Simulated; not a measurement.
**Ga5Sb3As2 and its competing phases**

All numbers below come from an electronic-structure code, DFT PBE, scalar-relativistic, plane waves, PAW. All cells share a 420 eV cutoff and Γ-centred k meshes spaced at most about 0.3 Å⁻¹ (about 0.25 or finer for metals, 2π included). No spin polarisation.

The zero of energy is the elements' standard structures at the same level; no fitted shifts are applied.

Temperature and zero-point effects are left out. The k mesh leaves some 4 meV/atom of noise in the energy of each metallic cell. These runs have no spin–orbit coupling, which can matter for Sb. The reference form of As is held partly by dispersion forces, which this level lacks.

The competitors are the elements and 8 reference phases of this chemical system (from databases or known types: Ga2SbAs, Ga3As, Ga3Sb, GaAs, GaSb, GaSb3, GaSbAs2, SbAs), relaxed at the same level; other known phases may be missing.

The candidate was reached from: Sb and As ordered on zinc blende sites.

Space group I-4m2 (No. 119). a = 4.266 Å, b = 4.266 Å, c = 30.112 Å, α = 90.00°, β = 90.00°, γ = 90.00°
| atom | site | symmetry | x | y | z |
| --- | --- | --- | --- | --- | --- |
| Ga | 4e | 2mm. | 0.5000 | 0.5000 | 0.4083 |
| Ga | 2b | -4m2 | 0.5000 | 0.5000 | 0.0000 |
| Ga | 4e | 2mm. | 0.5000 | 0.5000 | 0.1972 |
| Sb | 4f | 2mm. | 0.0000 | 0.5000 | 0.1446 |
| Sb | 2d | -4m2 | 0.5000 | 0.0000 | 0.2500 |
| As | 4f | 2mm. | 0.5000 | 0.0000 | 0.4542 |

The lowest competing mixture at this composition:

```tsv
phase	space group	source	share of atoms	ΔE_f (eV/atom)
GaAs	F-43m (No. 216)	COD	0.4000	-0.352
GaSb	F-43m (No. 216)	COD	0.6000	-0.166
```

**Question.** What are the hull's energy here, the candidate's formation energy and its margin?

**Answer.** The hull lies at -0.240 eV/atom, the weighted sum of the last column. The candidate has -0.216 eV/atom, which is 24 meV/atom above it (25 meV/atom from unrounded values). The candidate matches no cell in the subsets of the Crystallography Open Database and the Materials Project at hand. Such a margin is small enough for a metastable phase. Whether it is a true minimum wasn't tested by phonons.
